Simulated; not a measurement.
## What strain does to ZrS₂ (CdI2 type)

ZrS₂ built on the CdI2 prototype, relaxed with r2SCAN+rVV10. It is trigonal, P-3m1 (No. 164); conventional cell a = 3.674 Å, c = 5.857 Å, 22.83 Å³ an atom. Zr has 6 S at 2.57 Å; S has 3 Zr at 2.57 Å.

The axes x, y and z are those of this cell:
```yaml
crystal:
  lattice:
    - [3.67440, 0.00000, 0.00000]
    - [-1.83720, 3.18212, 0.00000]
    - [0.00000, 0.00000, 5.85686]
  atoms:
    - { symbol: Zr, position: [0.00000, 0.00000, 0.00000] }
    - { symbol: S, position: [0.33333, 0.66667, 0.24623] }
    - { symbol: S, position: [0.66667, 0.33333, 0.75377] }
```

Unstrained: The PBE gap is indirect, 0.877 eV (Γ–M (0.17 of the way from Γ) to L), below the direct gap of 1.502 eV at Γ. The r2SCAN gap is indirect, 1.181 eV (Γ–M (0.17 of the way from Γ) to L), below the direct gap of 1.811 eV at Γ. The HSE06 gap is indirect, 1.667 eV (Γ–M (0.17 of the way from Γ) to L), below the direct gap of 2.381 eV at Γ. Meshes: PBE 12×12×4, r2SCAN 12×12×4, HSE06 6×6×4. Strains are changes of length per length. After each strain the atoms were relaxed again with r2SCAN+rVV10 within the symmetry that the strain leaves, so tilts or polar shifts that break it weren't tested; points keep the names that they have in the unstrained zone. The values are computed, spin-unpolarised, and not measurements.

Changes of the least gap in eV (an overlap counts as a negative gap):
```tsv
strain	volume change (%)	space group	PBE	r2SCAN	HSE06
biaxial +1.15 % in x and y, z held	+2.3	P-3m1	+0.075	+0.075	+0.086
uniaxial +3.65 % along z	+3.6	P-3m1	+0.136	+0.141	+0.152
uniaxial -4.97 % along x	-5.0	C2/m	-0.444	-0.449	-0.501
```

Biaxial +1.15 % in x and y, z held. HSE06: the gap goes from 1.667 to 1.753 eV (+0.086 eV); the edges go from Γ–M (0.17) → L to (-0.089, 0.042, 0) → L. Stress change with PBE, compression positive: xx -1.77, yy -1.77, zz -0.29 GPa.

Uniaxial +3.65 % along z, other directions held. HSE06: the gap goes from 1.667 to 1.819 eV (+0.152 eV); the edges go from Γ–M (0.17) → L to Γ–K (0.20) → L. Stress change with PBE, compression positive: xx -0.25, yy -0.25, zz -0.95 GPa.

Uniaxial -4.97 % along x, other directions held. HSE06: the gap goes from 1.667 to 1.166 eV (-0.501 eV); the edges go from Γ–M (0.17) → L to Γ → L. Stress change with PBE, compression positive: xx +7.58, yy +1.48, zz +0.65, yz -0.19 GPa.

Where an edge lies off the special points, it is a point of the mesh or the k point where a search put PBE's edge or least direct gap, reused for the other functionals, whose own edges may lie a little apart.

Coordinates of k points refer to the reciprocal vectors of the primitive cell of the runs.

The meshes of the hybrids are coarse, so their gaps aren't converged to the digits shown.

Wall times with 3 atoms in the input: PBE single point (4 runs), 1.5 to 3 s each; r2SCAN single point (4 runs), 3.4 to 7.3 s each; HSE06 single point (4 runs), 54 s to 1.8 min each. They ran on 2 to 4 threads of Arm Neoverse V1 (where recorded). This isn't a like-for-like benchmark. Some hosts were shared with other jobs. The program was a development build.
